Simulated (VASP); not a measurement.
A VASP 6.6.1 single-point calculation on CuCl

INCAR

```
LDAUTYPE = 2
LDAU = .TRUE.
ISMEAR = -1
LASPH = .TRUE.
ISYM = 0
ISIF = 2
BMIX = 0.5
LDAUJ = 0 0
PREC = Accurate
EDIFF = 1E-7
NELM = 81
LDAUU = 6.0 0
LCHARG = .FALSE.
LREAL = .FALSE.
IBRION = -1
ENCUT = 520
GGA = PE
LDAUL = 2 -1
LMAXMIX = 4
SIGMA = 0.02
LWAVE = .FALSE.
NSW = 0
NBANDS = 16
```

KPOINTS

```
KPOINTS created by Atomic Simulation Environment
0
Gamma
4 4 4
0 0 0
```

POSCAR

```
Cu Cl
 1.0000000000000000
     0.0000000000000000    2.6787561796000001    2.6787561796000001
     2.7323313032000001    0.0000000000000000    2.6787561796000001
     2.7323313032000001    2.6787561796000001    0.0000000000000000
 Cu  Cl
   1   1
Cartesian
  0.0000000000000000  0.0000000000000000  0.0000000000000000
  1.3661656516000000  1.3393780897999998  1.3393780897999998
```

The recommended PBE PAW datasets give the neutral cell 18 valence electrons.

Command

```
mpirun -np 1 vasp_std
```

OSZICAR

```
N       E                     dE             d eps       ncg     rms          rms(c)
DAV:   1     0.121200305235E+03    0.12120E+03   -0.86188E+03  1152   0.142E+03
DAV:   2     0.536201537018E+01   -0.11584E+03   -0.10610E+03  1256   0.271E+02
DAV:   3    -0.473404281754E+01   -0.10096E+02   -0.99999E+01  1480   0.851E+01
DAV:   4    -0.494755272210E+01   -0.21351E+00   -0.21334E+00  1464   0.123E+01
DAV:   5    -0.495498495527E+01   -0.74322E-02   -0.74320E-02  1504   0.247E+00    0.388E+00
DAV:   6    -0.490025329734E+01    0.54732E-01   -0.78780E-02  1864   0.624E+00    0.247E+00
DAV:   7    -0.490204667694E+01   -0.17934E-02   -0.51520E-02  1680   0.342E+00    0.117E+00
DAV:   8    -0.490213292922E+01   -0.86252E-04   -0.96735E-03  1576   0.310E+00    0.374E-01
DAV:   9    -0.490211782737E+01    0.15102E-04   -0.20062E-03  1728   0.139E+00    0.561E-02
DAV:  10    -0.490214394518E+01   -0.26118E-04   -0.19176E-04  1432   0.119E-01    0.203E-02
DAV:  11    -0.490216261020E+01   -0.18665E-04   -0.23192E-05  1440   0.388E-02    0.513E-03
DAV:  12    -0.490216318948E+01   -0.57928E-06   -0.19351E-06  1624   0.370E-02    0.290E-03
DAV:  13    -0.490216308744E+01    0.10204E-06   -0.38155E-07  1416   0.457E-03    0.142E-03
DAV:  14    -0.490216311800E+01   -0.30565E-07   -0.64316E-09   896   0.176E-03
   1 F= -.49021631E+01 E0= -.49021631E+01  d E =-.100487E-11
```

Standard output (part)

```
POSCAR found type information on POSCAR CuCl
 POSCAR found :  2 types and       2 ions
 LDA part: xc-table for (Slater+PW92), standard interpolation
 POSCAR, INCAR and KPOINTS ok, starting setup
 WAVECAR not read
 entering main loop
```

From OUTCAR

```
k-points           NKPTS =     36   k-points in BZ     NKDIM =     36   number of bands    NBANDS=     16

   NELECT =      18.0000    total number of electrons

   dimension x,y,z NGX =    28 NGY =   28 NGZ =   28
   dimension x,y,z NGXF=    56 NGYF=   56 NGZF=   56

  energy-cutoff  :      520.00
  volume of cell :       39.21
      direct lattice vectors                 reciprocal lattice vectors
     0.000000000  2.678756180  2.678756180    -0.182993914  0.186653792  0.186653792
     2.732331303  0.000000000  2.678756180     0.182993914 -0.186653792  0.186653792
     2.732331303  2.678756180  0.000000000     0.182993914  0.186653792 -0.186653792

 k-points in reciprocal lattice and weights: KPOINTS created by Atomic Simulation Env
   0.00000000  0.00000000  0.00000000       0.016
   0.25000000  0.00000000  0.00000000       0.031
   0.00000000 -0.25000000  0.00000000       0.031
  -0.25000000 -0.25000000 -0.25000000       0.031
   0.00000000  0.00000000 -0.25000000       0.031
   0.50000000  0.00000000  0.00000000       0.016
   0.00000000  0.50000000 -0.00000000       0.016
   0.50000000  0.50000000  0.50000000       0.016
   ...

 E-fermi :   3.3186

 k-point     1 :       0.0000    0.0000    0.0000
  band No.  band energies     occupation
      1     -13.0690      2.00000
      2      -1.5724      2.00000
      3      -1.5478      2.00000
      4      -1.5478      2.00000
      5       0.8425      2.00000
      6       0.8630      2.00000
      7       2.8046      2.00000
      8       2.8327      2.00000
      9       2.8327      2.00000
     10       4.7096      0.00000
     11      10.8640      0.00000
     12      10.9024      0.00000
     13      10.9024      0.00000
     14      15.3383      0.00000
     15      15.6382      0.00000
     16      16.8987      0.00000

 k-point     2 :       0.2500    0.0000    0.0000
  band No.  band energies     occupation
      1     -12.8618      2.00000
      2      -2.1252      2.00000
      3      -1.4997      2.00000
      4      -1.4628      2.00000
      5       0.8420      2.00000
      6       0.8513      2.00000
      7       1.6913      2.00000
      8       2.5148      2.00000
      9       2.5311      2.00000
     10       6.3699      0.00000
     11      10.1518      0.00000
     12      11.3056      0.00000
     13      11.4129      0.00000
     14      14.7304      0.00000
     15      14.8292      0.00000
     16      16.3432      0.00000

 k-point     3 :       0.0000   -0.2500    0.0000
  band No.  band energies     occupation
      1     -12.8618      2.00000
      2      -2.1252      2.00000
      3      -1.4997      2.00000
      4      -1.4628      2.00000
      5       0.8420      2.00000
      6       0.8513      2.00000
      7       1.6913      2.00000
      8       2.5148      2.00000
      9       2.5311      2.00000
     10       6.3699      0.00000
     11      10.1518      0.00000
     12      11.3056      0.00000
     13      11.4129      0.00000
     14      14.7304      0.00000
     15      14.8292      0.00000
     16      16.3432      0.00000

 ...

  Total        0.3624396      0.4198622      0.4198593      0.0000248      0.0000288      0.0000310
  in kB       14.8086870     17.1548778     17.1547587      0.0010121      0.0011779      0.0012659
  external PRESSURE =      16.3727745 kB  Pullay stress =       0.0000000 kB

 POSITION                                       TOTAL-FORCE (eV/Angst)
 -----------------------------------------------------------------------------------
      0.00000      0.00000      0.00000        -0.000023     -0.000027     -0.000024
      1.36617      1.33938      1.33938         0.000023      0.000027      0.000024
 -----------------------------------------------------------------------------------
    total drift:                               -0.000014     -0.000014     -0.000016

  FREE ENERGIE OF THE ION-ELECTRON SYSTEM (eV)
  ---------------------------------------------------
  free  energy   TOTEN  =        -4.9021631180 eV

  energy  without entropy=       -4.9021631180  energy(sigma->0) =       -4.90216312
```

It converged. Results: gap between bands v and c on the k mesh 1.88 eV; least direct gap on the k mesh 1.88 eV; pressure 1.6 GPa. Band v is the last that the valence electrons fill when counted band by band, and c is the next.

On sound settings PBE gives a gap of 0.56 eV on its mesh and a pressure of 1.0 GPa for the intended cell.

The run took about 17 s on one core of a shared host (Intel Xeon Platinum 8488C) and held 0.16 GiB at most.
